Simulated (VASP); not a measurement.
Write the native input for VASP 6.6.1 that does the following.

```yaml
Task: single point
Functional: PBEsol
Potentials_or_basis: VASP PAW PBE potentials, release 64 (Sr_sv, Te)
Cutoff: 520 eV
k_mesh: 8 × 8 × 8
Occupations: gaussian, width 0.05 eV
Spin: no spin polarisation
Dipole_correction: no
Further_INCAR_settings: ALGO = Normal; EDIFF = 1e-07; NBANDS = 15
```

The structure of SrTe lies in POSCAR:

```
SrTe
1.0
    3.9881624545      0.0000000000      0.0000000000
    0.0000000000      3.9881624545      0.0000000000
    0.0000000000      0.0000000000      3.9881624545
Sr Te
1 1
Direct
    0.0000000000      0.0000000000      0.0000000000
    0.5000000000      0.5000000000      0.5000000000
```

The cell comes from a database or a generator and needn't be the stable form of this composition.

The input as run:

INCAR

```
SYSTEM = SrTe
  PREC = Accurate
  ENCUT = 520
  EDIFF = 1E-7
  ISMEAR = 0
  SIGMA = 0.05
  LREAL = .False.
  LASPH = .True.
  NELM = 80
  ALGO = Normal
  ISIF = 2
  LWAVE = .False.
  LCHARG = .True.
  GGA = PS
  LELF = .True.
  LVHAR = .True.
  NBANDS = 15
```

KPOINTS

```
Automatic mesh
0
Gamma
  8 8 8
  0 0 0
```

Potentials or basis: VASP PAW PBE potentials, release 64 (Sr_sv, Te).

The run is started by

```console
$ cat potpaw_PBE.64/Sr_sv/POTCAR potpaw_PBE.64/Te/POTCAR > POTCAR
$ mpirun -np 1 vasp_std > vasp.out
```

It gave:

```
Pressure               : 1.0 GPa
Band gap on the k mesh : 0.24 eV, direct
```

Caveat: the PAW data sets were made with another functional, which shifts forces and pressure a little; spin-orbit coupling is left out, which moves the levels of the heavy elements.

Wall time 19 s on 1 thread of AMD EPYC 9R45 (Zen 5), on a shared host, peak memory 0.16 GiB.
